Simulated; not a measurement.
input.yaml

```yaml
crystal:
  lattice:
    - [0.0, 2.0846414351, 2.0846414351]
    - [2.0846414351, 0.0, 2.0846414351]
    - [2.0846414351, 2.0846414351, 0.0]
  atoms:
    - { symbol: Al, position: [0.0, 0.0, 0.0] }
hamiltonian:
  xc: pbesol
  pseudopotentials:
    kind: paw
    paw:
      Al: "pseudopotentials/Al.paw"
basis:
  ecutwfc: 420
  fft_grid_basis: typed
kpoints:
  mp_grid: { grid: [22, 22, 22], shift: [0, 0, 0] }
magnetization:
  spin_polarized: false
scf:
  occupations: { method: fermi_dirac, width: 0.1 }
output:
  stress: true
```

and its output:

```
Warning: the record states the generating functional pbe (its physics header spells it `PBE`), which answers neither for hamiltonian.xc's functional nor for the pbesol family's — results may be inconsistent (PPs are generated against a specific XC)
Engine: dft, x86_64-unknown-linux-gnu
Pseudopotentials: kind: paw
Pseudopotential: Al, paw, valence charge 3, recommended cutoff 420 eV (normal) 
Functional definition: PBEsol
  exchange = pbesol_x
  correlation = pbesol_c
Crystal: 1 atoms, lattice volume = 18.119 Å³
Basis set: ecut = 420 eV, 339 PW (Γ)
Bands: 6, of which v1, the nominal top of the filled ones, is band 2 counted from 1 (1 counted from 0)
Symmetry: 48 space group operations
Space group: Fm-3m (ITA 225), of the structure as read, at distance tolerance 2.6e-5 Å
k-points: 328 of 10648
Non-local potential: Al, projectors of the file, l = 0: 2, l = 1: 2, l = 2: 1
PAW form: soft (Blöchl's): semilocal exchange-correlation on the pseudo side does not see the compensation charge
PAW frozen core: Al, regenerated for the run's functional, and the local potential with it (the file was generated under x = pbe(κ = 0.804, μ = 0.2195149727645171), c = pbe(β = 0.06672455060314922))
PAW one-centre angular grid: Al, 110 points (default); XC on 64 Gauss nodes
Initial density: superposition of atomic densities (neutral atoms: chi_scale 0, normalization atom), corrected by the library's trained network
Initial wavefunctions: pseudopotential atomic-orbital guess
Functional: x = pbesol(κ = 0.804, μ = 0.12345679012345678), c = pbesol(β = 0.046)
SCF iter   1: F=—  HF=-524.507923 eV  |F-HF|=—  |Δ(HF+E_count)|=         —  Δρ=5.02e-4  dr2=1.69e-5  ethr=1.77e-3  ⟨swp⟩=4.7  Hψ=16820  notcnv=0
SCF iter   2: F=—  HF=-524.507939 eV  |F-HF|=—  |Δ(HF+E_count)|=   1.57e-5  Δρ=2.59e-4  dr2=4.33e-6  ethr=5.64e-7  ⟨swp⟩=2.0  Hψ=5071  notcnv=0
iter 3 did not close the SCF: its close was put off for the readings that it lacked (scf_convergence_deferred on its scf_iter line)
SCF iter   3: F=-524.507943 eV  HF=-524.507943 eV  |F-HF|=1.85e-8  |Δ(HF+E_count)|=   3.78e-6  Δρ=1.59e-5  dr2=5.06e-8  ethr=1.44e-7  ⟨swp⟩=2.1  Hψ=2364  notcnv=0
iter 4 did not close the SCF: its close was put off for the readings that it lacked (scf_convergence_deferred on its scf_iter line)
SCF iter   4: F=-524.507943 eV  HF=-524.507943 eV  |F-HF|=1.54e-10  |Δ(HF+E_count)|=   1.60e-8  Δρ=2.84e-6  dr2=1.11e-9  ethr=1.69e-9  ⟨swp⟩=1.1  Hψ=1910  notcnv=0
iter 5 did not close the SCF: its close was put off for the readings that it lacked (scf_convergence_deferred on its scf_iter line)
SCF iter   5: F=-524.507943 eV  HF=-524.507943 eV  |F-HF|=2.61e-12  |Δ(HF+E_count)|=  1.37e-10  Δρ=2.44e-7  dr2=1.09e-11  ethr=3.70e-11  ⟨swp⟩=1.0  Hψ=1884  notcnv=0
SCF iter   6: F=-524.507943 eV  HF=-524.507943 eV  |F-HF|=1.14e-13  |Δ(HF+E_count)|=  1.48e-12  Δρ=1.85e-8  dr2=7.54e-14  ethr=1.00e-12  ⟨swp⟩=1.0  Hψ=4751  notcnv=0
SCF 1 converged in 6 iterations: F = -524.507943 eV  dr2 = 7.54e-14
SCF converged after 6 iterations
Free energy (F): -524.507943 eV
Harris-Foulkes:  -524.507943 eV  (|F-HF|=1.14e-13)
Internal energy: -524.494506 eV  (E = F + TS)
E sigma→0 (E₀):  -524.501224 eV
Entropy (-TS):   -0.013437 eV (-13.437 meV/atom)
Fermi energy:    6.922689 eV
--- Per-component energies (eV) ---
  E_band       = 8.336886
  E_kinetic    = 21.465129
  E_local      = 8.293300  (includes V_loc(G=0)·N_el)
  E_nonlocal   = 10.225424
  E_hartree    = 0.094703
  E_xc         = -38.780585
  E_vxc        = -28.358086  (∫ρ·V_xc dr)
  E_paw        = -454.554336  (= ΣΔE_a)
  E_vpaw       = -3.478284  (= ΣTr[D̂ρ^β])
  E_aug_tail   = -0.000002  (compensation charges beyond the density's cutoff)
  E_ewald      = -71.257278
  E_core_change = 0.019139  (= ΣΔE_core)
  E_smearing   = -0.013437  (= −TS)
  E_closure    = 0.000000  (closes the sum)
  Σ components = -524.507943   (vs F -524.507943, Δ=0.00e0)
--- Stress (GPa, compression-positive) ---
       -7.163273      -0.000000       0.000000
       -0.000000      -7.163273       0.000000
        0.000000       0.000000      -7.163273
  P = ⅓ Tr σ = -7.1633 GPa (-71.633 kbar)
```

Run time: a run of the PBEsol equation of state behind this took 0.48 s (wall time) on 4 threads (processor not recorded). The program was a development build.
